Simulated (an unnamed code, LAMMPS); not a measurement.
# Charge trapping in Al2O3 with crystalline order left by the classical run (155 atoms), part 3 of 4

Does an extra electron or hole in Al2O3 with crystalline order left by the classical run (155 atoms) stay spread out, or do the atoms trap it?

unnamed code; Kohn-Sham DFT, PBE, PAW (set soft_1), plane waves.

The cell: 62 Al and 93 O. The quench rate of 20 K/ps is many orders above laboratory rates. The network of bonds at the start is that of the classical potential that made the cell. The Brillouin zone is sampled at Γ only, in a cell whose shortest periodic width is 11 Å.

So far. Step 6 (An extra electron, atoms relaxed): The relaxation converged after 3 steps, 0.00961 eV below its start, with a largest force component of 0.019 eV/Å. Step 6 (An extra electron, atoms relaxed): An extra electron, atoms relaxed: the energy stands 11.2 eV above that of the reference, with a moment of 0.54 μB. An odd electron should give 1 μB; this run ended with the carrier shared between both spins.

### 7. An extra electron, levels at the relaxed geometry

A single point at the new geometry gives levels and spin density.

Contents of input.yaml:

```yaml
crystal:
  lattice:
    - [11.3402, 0.0, 0.0]
    - [0.0, 11.3402, 0.0]
    - [0.0, 0.0, 11.3402]
  atoms:
    - { symbol: Al, position: [0.14897, 0.92214, 0.63598] }
    - { symbol: Al, position: [0.11775, 0.45101, 0.62531] }
    - { symbol: Al, position: [0.52688, 0.09328, 0.45735] }
    - { symbol: Al, position: [0.04058, 0.9672, 0.18775] }
    - { symbol: Al, position: [0.01263, 0.68699, 0.72422] }
    - { symbol: Al, position: [0.50423, 0.74327, 0.21623] }
    [... 143 atom lines left out ...]
    - { symbol: O, position: [0.11042, 0.80443, 0.74865] }
    - { symbol: O, position: [0.89717, 0.90216, 0.81013] }
    - { symbol: O, position: [0.24596, 0.91871, 0.92453] }
    - { symbol: O, position: [0.03323, 0.25238, 0.97451] }
    - { symbol: O, position: [0.99956, 0.95793, 0.57426] }
    - { symbol: O, position: [0.85874, 0.10194, 0.39897] }
total_charge: -1
kpoints:
  mp_grid: { grid: [1, 1, 1] }
hamiltonian:
  xc: pbe
  pseudopotentials: { kind: paw, paw: { folder: soft_1 } }
scf:
  occupations: { method: fermi_dirac, width: 0.01 }
  lower_state_search: "off"
output:
  forces: true
  stress: true
  populations: true
  dos:
    method: { smearing: { sigma: 0.08 } }
    de: 0.1
    projected: { site_lists: { Al: [Al], O: [O] } }
  eigenvalues: true
  write_density: true
  write_potential: true
  volumetric_format: npy
magnetization:
  spin_polarized: true
  initial_magnetization: 1
```

Command:

```bash
$ dft run input.yaml --threads 4 --pin off --max-ram 8192MiB --backend cpu --events-out ev --progress --plain --runs-dir out
```

Numbers of over 12 decimals in the logs are rounded to 6 here.

Log:

```text
[...]
Crystal: 155 atoms, lattice volume = 1458.351 Å³
Basis set: ecut = 420 eV, 28425 PW (Γ), exchange–correlation on 160×160×160 points (8 copies of the dense FFT grid, shifted against one another)
Bands: 528, of which v1, the nominal top of the filled ones, is band 373 counted from 1 (372 counted from 0)
Symmetry: 1 space group operations
[...]
k-points: 1
[...]
Starting moments: Σ|m| = 1 μB on 155 of 155 sites
[...]
SCF iter   1: F=—  HF=-86361.622691 eV  |F-HF|=—  |Δ(HF+E_count)|=         —  Δρ=6.40e-2 (↑6.36e-2 ↓6.40e-2)  dr2=2.34e2  dr2_m=1.68e-3  M=1.000 μB ∫|m|=1.002 μB  β_m=1.00  ethr=3.10e-3  ⟨swp⟩=6.0  Hψ=4480  notcnv=0  defer=121
[...]
SCF iter  16: F=-86298.665877 eV  HF=-86298.665877 eV  |F-HF|=1.05e-9  |Δ(HF+E_count)|=   7.13e-9  Δρ=2.16e-7 (↑1.84e-7 ↓2.16e-7)  dr2=3.20e-10  dr2_m=4.38e-10  M=0.537 μB ∫|m|=0.562 μB  ethr=1.00e-12  ⟨swp⟩=4.0  Hψ=4561  notcnv=0
SCF 1 converged in 16 iterations: F = -86298.665877 eV  dr2 = 3.20e-10
[...]
SCF converged after 16 iterations
Magnetization: 0.5371 μB (372.7686 up, 372.2314 down)
Absolute magnetization: 0.5630 μB (∫|ρ↑−ρ↓|, with the PAW one-centre terms)
[...]
Per-site moments (μB) at R_I (Å): [(0.000746094, 0.738883), (0.000881402, 0.749640), (0.000683772, 0.760741), (0.000971686, 0.735073), (0.00107855, 0.723960), [...]
Free energy (F): -86298.665877 eV
[...]
Internal energy: -86298.655057 eV  (E = F + TS)
E sigma→0 (E₀):  -86298.660467 eV
Entropy (-TS):   -0.010820 eV (-0.070 meV/atom)
Fermi energy:    11.208013 eV
[...]
--- Forces (eV/Å), atoms counted from 1 ---
  atom   1  Al     0.00225550     0.00242927    -0.00578107
  atom   2  Al     0.00285416     0.00222558    -0.00419325
  atom   3  Al     0.00781374    -0.00134475     0.01358126
  atom   4  Al     0.01086962    -0.00845560     0.01121812
  atom   5  Al     0.00433128     0.00164762    -0.00544448
  atom   6  Al     0.00306189    -0.00682445     0.00784601
  atom   7  Al     0.00818283     0.00059283     0.00779338
  atom   8  Al     0.00016450    -0.00734940    -0.00481754
  atom   9  Al     0.00541708    -0.00546137    -0.00536043
  atom  10  Al    -0.00298616    -0.00459745     0.00185819
  atom  11  Al    -0.00161953     0.01610625     0.00812126
  atom  12  Al     0.00526275     0.00221566    -0.00229539
  atom  13  Al     0.00814254     0.00503128     0.01579778
  atom  14  Al     0.00604074    -0.00405348     0.00808136
[...]
atom 154  O     -0.00255789     0.00252348     0.00120657
  atom 155  O     -0.00544178    -0.00331117    -0.00527658
  max |Σ_I F_I| component: 3.13e-5 eV/Å
--- Stress (GPa, compression-positive) ---
        5.812714       2.424060       0.852678
        2.424066      -1.789756       4.850855
        0.852678       4.850850       2.232107
  P = ⅓ Tr σ = 2.0850 GPa (20.850 kbar)
--- Band table (eV) ---
[...]
--- Löwdin populations: 155 sites ---
  site symbol       q [e]    m [muB]
     0     Al      1.7209     0.0044
     1     Al      1.7302     0.0047
     2     Al      1.7563     0.0037
[...]
154      O      6.7918     0.0016
  spilling = 0.007964 (of n_electrons = 745.000000)
```

Run time: 1.9 min. Hardware: 4 threads of Arm Neoverse V2, shared host; peak memory 3.8 GiB.

An extra electron, levels at the relaxed geometry: the energy stands 11.2 eV above that of the reference, with a moment of 0.54 μB. An odd electron should give 1 μB; this run ended with the carrier shared between both spins.

The levels nearest the highest filled one (over half full), pooled over k-points and spins:

```csv
level less the highest filled one (eV),occupation
-4.07,1
-3.90,1
-3.89,1
0,0.769
0.024,0.231
1.57,0
1.63,0
1.71,0
```

Spin density in the ab plane at fractional z = 0.149, with atoms of Al and O within 0.2 Å of it.

Values in units of 1e-3 e/Å³, 13 rows by 16 columns, each cell a mean:
```
 0.6  0.5  0.3  0.8  1.0  0.2  0.2  0.8  0.7  0.3  0.3  0.2  0.3  0.1  0.3  0.3
 0.2  0.1  1.1  0.2  0.3  0.5  0.6  0.5  0.3  2.3  0.3  0.3  0.3  0.2  3.3  0.5
 0.3  0.1  0.5  0.2  0.2  0.7  0.8  0.1  0.1  0.3  0.1  0.3  0.5  0.6  0.2  0.1
 0.5  0.8  0.7  0.6  0.2  0.2  0.3  0.3  0.4  0.5  0.4  0.2  0.3  0.6  0.4  0.2
 0.2  0.4  0.2  0.2  0.2  0.2  0.3  0.5  0.3  0.3  0.4  0.2  0.2  0.1  1.0  1.1
 0.1  0.0  0.8  0.3  0.1  0.1  0.2  0.1  0.6  0.8  0.4  0.1  0.1  0.2  0.1  0.1
 0.2  0.2  0.1  0.2  0.3  0.3  0.9  0.1  0.4  0.5  0.1  0.0  0.2  0.7  0.4  0.3
 0.2  0.2  0.1  0.2  0.8  0.7  0.3  0.6  0.5  0.1  0.1  0.3  0.4  0.4  0.3  0.2
 0.2  0.1  2.5  0.5  0.6  0.2 -0.1  0.4  0.6  0.3  0.3  0.6  0.5  0.2  0.5  0.3
 0.4  0.2  0.3  0.5  0.5 -0.1  0.0  0.1  0.5  0.3  0.2  0.1  0.1  0.1  0.0  0.3
 0.1  0.2  0.4  0.7  0.5  0.3  0.3  0.4  0.2 -0.1  0.3  0.4  0.2  0.1  0.6  0.4
 0.1  0.1  1.6  0.1  0.5  0.7  0.6  0.8  0.5  0.5  1.5  1.3  0.5  0.1  0.7  0.5
 0.7  0.2  0.3  0.4  0.6  0.2  0.3  0.5  0.6  1.2  1.5  0.4  0.3  0.2  0.2  0.6
```
Columns run along a (11.3 Å), rows up along b (11.3 Å). Atoms in or near the plane, at fractional coordinates: Al at (0.54, 0.02), Al at (0.05, 0.23), Al at (0.75, 0.86), O at (0.91, 0.89), O at (0.14, 0.85), O at (0.92, 0.14), O at (0.93, 0.62), O at (0.15, 0.35), O at (0.13, 0.09), O at (0.37, 0.76), O at (0.17, 0.57), O at (0.58, 0.86).

### 8. Neutral at the geometry of the electron

The neutral cell at the new geometry gives the energy of that geometry without the charge.

input.yaml, the sections that differ from step 7:

```yaml
crystal:
  lattice:
    - [11.3402, 0.0, 0.0]
    - [0.0, 11.3402, 0.0]
    - [0.0, 0.0, 11.3402]
  atoms:
    [... the 155 atom lines of step 7 ...]
scf:
  occupations: { method: gaussian, width: 0.05 }
output:
  forces: true
  stress: true
  populations: true
  dos:
    method: { smearing: { sigma: 0.08 } }
    de: 0.1
    projected: { site_lists: { Al: [Al], O: [O] } }
  eigenvalues: true
# kpoints, hamiltonian: as in step 7
# total_charge: removed
# magnetization: removed
```

Log:

```text
[...]
Crystal: 155 atoms, lattice volume = 1458.351 Å³
Basis set: ecut = 420 eV, 28425 PW (Γ), exchange–correlation on 160×160×160 points (8 copies of the dense FFT grid, shifted against one another)
Bands: 527, of which v1, the nominal top of the filled ones, is band 372 counted from 1 (371 counted from 0)
Symmetry: 1 space group operations
[...]
k-points: 1
[...]
SCF iter   1: F=—  HF=-86376.304638 eV  |F-HF|=—  |Δ(HF+E_count)|=         —  Δρ=1.31e-1  dr2=2.45e2  ethr=3.10e-3  ⟨swp⟩=6.0  Hψ=2237  notcnv=0  defer=60
[...]
SCF iter   9: F=—  HF=-86309.862194 eV  |F-HF|=—  |Δ(HF+E_count)|=   1.08e-7  Δρ=3.47e-6  dr2=1.64e-7  ethr=1.81e-10  ⟨swp⟩=2.0  Hψ=678  notcnv=0  defer=149
SCF iter  10: F=-86309.862194 eV  HF=-86309.862194 eV  |F-HF|=7.03e-9  |Δ(HF+E_count)|=   2.28e-9  Δρ=9.82e-7  dr2=1.25e-8  ethr=1.34e-11  ⟨swp⟩=16.0  Hψ=3285  notcnv=0
SCF 1 converged in 10 iterations: F = -86309.862194 eV  dr2 = 1.25e-8
[...]
SCF converged after 10 iterations
Free energy (F): -86309.862194 eV
[...]
Internal energy: -86309.862194 eV  (E = F + TS)
E sigma→0 (E₀):  -86309.862194 eV
Fermi energy:    9.271608 eV
[...]
Σ components = -86309.862194   (vs F -86309.862194, Δ=0.00e0)
--- Forces (eV/Å), atoms counted from 1 ---
  atom   1  Al    -0.01456714    -0.03246983    -0.04812967
  atom   2  Al    -0.01985510    -0.00057283    -0.03548778
  atom   3  Al    -0.00889851     0.00989705     0.04987778
  atom   4  Al     0.02975182     0.01040169     0.04386875
[...]
atom 155  O     -0.05561234    -0.06128941    -0.01837739
  max |Σ_I F_I| component: 2.74e-5 eV/Å
--- Stress (GPa, compression-positive) ---
        5.388781       2.447486       0.847560
        2.447492      -2.319246       4.933733
        0.847560       4.933729       1.736027
  P = ⅓ Tr σ = 1.6019 GPa (16.019 kbar)
--- Band table (eV) ---
[...]
--- Löwdin populations: 155 sites ---
  site symbol       q [e]
     0     Al      1.7112
     1     Al      1.7204
     2     Al      1.7478
[...]
154      O      6.7893
  spilling = 0.007934 (of n_electrons = 744.000000)
```

Wall time 38 s (4 threads); peak memory 2.2 GiB; 2.4 min of CPU time.

Neutral at the geometry of the electron: the energy stands 0.00922 eV above that of the reference.

### 9. An extra hole, atoms held

The electron count changes by one with the atoms held: a vertical process, on a uniform background, with spin and a narrow Fermi–Dirac smearing. Its energy against the neutral cell hangs on the program's zero of potential.

Edit input.yaml of step 8 so:

```diff
@@ -6,3 +6,4 @@
   atoms:
-    [... the 155 atom lines of step 7 ...]
+    [... the 155 atom lines of step 4 ...]
+total_charge: 1
 kpoints:
@@ -13,3 +14,4 @@
 scf:
-  occupations: { method: gaussian, width: 0.05 }
+  occupations: { method: fermi_dirac, width: 0.01 }
+  lower_state_search: "off"
 output:
@@ -23 +25,7 @@
   eigenvalues: true
+  write_density: true
+  write_potential: true
+  volumetric_format: npy
+magnetization:
+  spin_polarized: true
+  initial_magnetization: 1
```

Log:

```text
[...]
Crystal: 155 atoms, lattice volume = 1458.351 Å³
Basis set: ecut = 420 eV, 28425 PW (Γ), exchange–correlation on 160×160×160 points (8 copies of the dense FFT grid, shifted against one another)
Bands: 527, of which v1, the nominal top of the filled ones, is band 372 counted from 1 (371 counted from 0)
Symmetry: 1 space group operations
[...]
k-points: 1
[...]
Starting moments: Σ|m| = 1 μB on 155 of 155 sites
[...]
SCF iter   1: F=—  HF=-86385.356544 eV  |F-HF|=—  |Δ(HF+E_count)|=         —  Δρ=6.67e-2 (↑6.67e-2 ↓6.61e-2)  dr2=2.51e2  dr2_m=9.62e-2  M=1.000 μB ∫|m|=1.012 μB  β_m=1.00  ethr=3.10e-3  ⟨swp⟩=6.0  Hψ=4478  notcnv=0  defer=116
[...]
SCF iter   4: F=—  HF=-86317.344466 eV  |F-HF|=—  |Δ(HF+E_count)|=    5.00e0  Δρ=1.44e-2 (↑1.28e-2 ↓1.44e-2)  dr2=5.76e0  dr2_m=1.11e-1  M=0.994 μB ∫|m|=1.113 μB  β_m=0.30  ethr=3.10e-3  ⟨swp⟩=3.0  Hψ=1901  notcnv=0  defer=296
[...]
SCF iter   9: F=—  HF=-86316.996885 eV  |F-HF|=—  |Δ(HF+E_count)|=   1.20e-2  Δρ=3.26e-3 (↑1.43e-3 ↓3.26e-3)  dr2=4.01e-1  dr2_m=2.88e-2  M=0.998 μB ∫|m|=1.112 μB  β_m=0.30  ethr=6.74e-5  ⟨swp⟩=1.5  Hψ=759  notcnv=0  defer=296
[...]
SCF iter  11: F=—  HF=-86316.969687 eV  |F-HF|=—  |Δ(HF+E_count)|=   8.40e-3  Δρ=1.60e-3 (↑9.59e-4 ↓1.60e-3)  dr2=1.19e-1  dr2_m=6.50e-3  M=0.997 μB ∫|m|=1.096 μB  β_m=0.24  ethr=5.39e-5  ⟨swp⟩=2.0  Hψ=781  notcnv=0  defer=296
[...]
SCF iter  27: F=-86316.973989 eV  HF=-86316.973989 eV  |F-HF|=2.33e-8  |Δ(HF+E_count)|=   2.37e-9  Δρ=1.16e-6 (↑2.59e-7 ↓1.16e-6)  dr2=3.07e-8  dr2_m=4.82e-9  M=0.998 μB ∫|m|=1.100 μB  β_m=0.38  ethr=2.74e-12  ⟨swp⟩=4.0  Hψ=4609  notcnv=0
SCF iter  28: F=-86316.973989 eV  HF=-86316.973989 eV  |F-HF|=2.37e-9  |Δ(HF+E_count)|=  4.80e-10  Δρ=3.73e-7 (↑1.51e-7 ↓3.73e-7)  dr2=3.78e-9  dr2_m=4.50e-10  M=0.998 μB ∫|m|=1.100 μB  ethr=2.74e-12  ⟨swp⟩=5.0  Hψ=4228  notcnv=0
SCF 1 converged in 28 iterations: F = -86316.973989 eV  dr2 = 3.78e-9
[...]
SCF converged after 28 iterations
Magnetization: 0.9979 μB (371.9990 up, 371.0010 down)
Absolute magnetization: 1.1010 μB (∫|ρ↑−ρ↓|, with the PAW one-centre terms)
[...]
Per-site moments (μB) at R_I (Å): [(-0.000161616, 0.739126), (-4.166960193228487e-5, 0.749253), (-2.2835152095887563e-6, 0.761396), (-9.727954031657588e-5, 0.734737), (-3.200857342851121e-5, 0.723811), [...]
Free energy (F): -86316.973989 eV
[...]
Internal energy: -86316.967325 eV  (E = F + TS)
E sigma→0 (E₀):  -86316.970657 eV
Entropy (-TS):   -0.006664 eV (-0.043 meV/atom)
Fermi energy:    6.945226 eV
[...]
Σ components = -86316.973989   (vs F -86316.973989, Δ=0.00e0)
--- Forces (eV/Å), atoms counted from 1 ---
  atom   1  Al    -0.04498296     0.27914066     0.10315789
  atom   2  Al    -0.03463165    -0.14393451     0.02751123
  atom   3  Al     0.11833587     0.15127334    -0.05013173
  atom   4  Al    -0.12436987    -0.01604192    -0.06576017
[...]
atom 155  O      0.03534940    -0.09235721     0.02529100
  max |Σ_I F_I| component: 2.71e-5 eV/Å
--- Stress (GPa, compression-positive) ---
        5.803419       2.397303       0.698329
        2.397309      -1.497496       4.862739
        0.698330       4.862735       2.349568
  P = ⅓ Tr σ = 2.2185 GPa (22.185 kbar)
--- Band table (eV) ---
[...]
--- Löwdin populations: 155 sites ---
  site symbol       q [e]    m [muB]
     0     Al      1.7073    -0.0013
     1     Al      1.7153    -0.0002
     2     Al      1.7444    -0.0005
[...]
154      O      6.7867     0.0020
  spilling = 0.007868 (of n_electrons = 743.000000)
```

Run time: 2 min. Hardware: 4 threads; peak memory 3.8 GiB; 8 min of CPU time.

An extra hole, atoms held: the energy stands 7.10 eV below that of the reference, with a moment of 1.00 μB.

The levels nearest the highest filled one (over half full), pooled over k-points and spins:

```csv
level less the highest filled one (eV),occupation
-0.0454,0.999
-0.0449,0.999
-0.0271,0.994
0,0.914
0.0462,0.095
4.33,0
4.33,0
6.01,0
```

Spin density in the ab plane at fractional z = 0.121, with atoms of Al and O within 0.2 Å of it.

Ten even steps from '0' (-0.08 × 1e-2 e/Å³) to '9' (7.72 × 1e-2 e/Å³), each cell a mean:
```
00000000000000000000000000000000
00000000000000000000000000000000
00000000000000000000000000000000
00000000000000000000000000000000
00000000000000000000000000000000
00000000000000000000000000000000
00000000000000000000000000000000
00000000000000000000000000000000
00000000000000000000000000000000
00004510000000000000000000000000
00017910000000000000000000000000
00001100000000000000000000000000
00000000000000000000000000000000
00000000000000000000000000000000
00000000000000000000000000000000
00000000000000000000000000000000
00000000000000000000000000000000
00000000000000000000000000000000
00000000000000000000000000000000
00000000000000000000000000000000
00000000000000000000000000000000
00034000000000000000000000000000
00012000000000000000000000000000
00000000000000000000000000000000
```
Columns run along a (11.3 Å), rows up along b (11.3 Å). Atoms in or near the plane, at fractional coordinates: Al at (0.75, 0.14), Al at (0.78, 0.41), Al at (0.05, 0.23), Al at (0.28, 0.14), O at (0.37, 0.01), O at (0.38, 0.27), O at (0.14, 0.85), O at (0.39, 0.51), O at (0.13, 0.09), O at (0.37, 0.76), O at (0.17, 0.57).

### 10. An extra hole, atoms relaxed

The atoms now respond to the charge; the energy gained comes from screening by the atoms, from trapping if the charge localises, and from any strain left in the reference.

Input and log are left out; they have the form of those shown for this kind of step.

The job ended after 4.3 min (4 threads of Arm Neoverse V2, shared host; peak memory 3.7 GiB).

The relaxation converged after 5 steps, 0.174 eV below its start, with a largest force component of 0.044 eV/Å.

An extra hole, atoms relaxed: the energy stands 7.28 eV below that of the reference, with a moment of 1.00 μB.

### 11. An extra hole, levels at the relaxed geometry

A single point at the new geometry gives levels and spin density.

Input and log are left out; they have the form of those shown for this kind of step.

Elapsed: 1.8 min, on 4 threads of Arm Neoverse V2, shared host; peak memory 3.8 GiB; 7.1 min of CPU time.

An extra hole, levels at the relaxed geometry: the energy stands 7.28 eV below that of the reference, with a moment of 1.00 μB.

A closer look about O75, which holds the most spin: 12 atoms, nearest first, numbered in the order of the input, with positions taken from that point.

```csv
atom,x,y,z,distance (Å),Löwdin charge (e),moment (μB)
O75,0.00,0.00,0.00,0.00,-0.73,0.18
Al10,-1.01,0.88,-1.25,1.83,1.31,0.00
Al59,-0.59,-1.52,0.84,1.83,1.28,0.00
Al46,1.55,0.93,-0.44,1.86,1.30,0.00
O108,0.79,1.00,-2.05,2.41,-0.80,0.05
O144,1.45,1.38,1.45,2.47,-0.73,0.07
O105,-1.34,-0.80,-2.04,2.57,-0.79,0.05
O100,-0.79,-0.57,2.43,2.61,-0.79,0.01
O74,0.37,-2.62,-0.34,2.67,-0.78,0.01
O73,1.37,-1.64,1.72,2.75,-0.81,0.00
O131,-2.51,1.19,-0.26,2.79,-0.81,0.02
O140,2.73,-0.49,-0.62,2.84,-0.78,0.00
```

The distance from O75 to Al59 changes most, from 1.80 Å in the neutral cell to 1.83 Å.

The levels nearest the highest filled one (over half full), pooled over k-points and spins:

```csv
level less the highest filled one (eV),occupation
-0.162,1
-0.141,1
-0.126,1
0,0.996
0.110,0.004
4.09,0
4.10,0
5.73,0
```

(Continued in part 4 of 4.)

[Logs are printed without paths, hosts, clocks, repeated set-up lines and the standing remarks that a program may print on its own settings, such as how far it seeks lower states.]

[Hosts, paths, dates, database ids (printed as entryN), source tags and the programs' standing remarks are cut or masked in the printed files.]
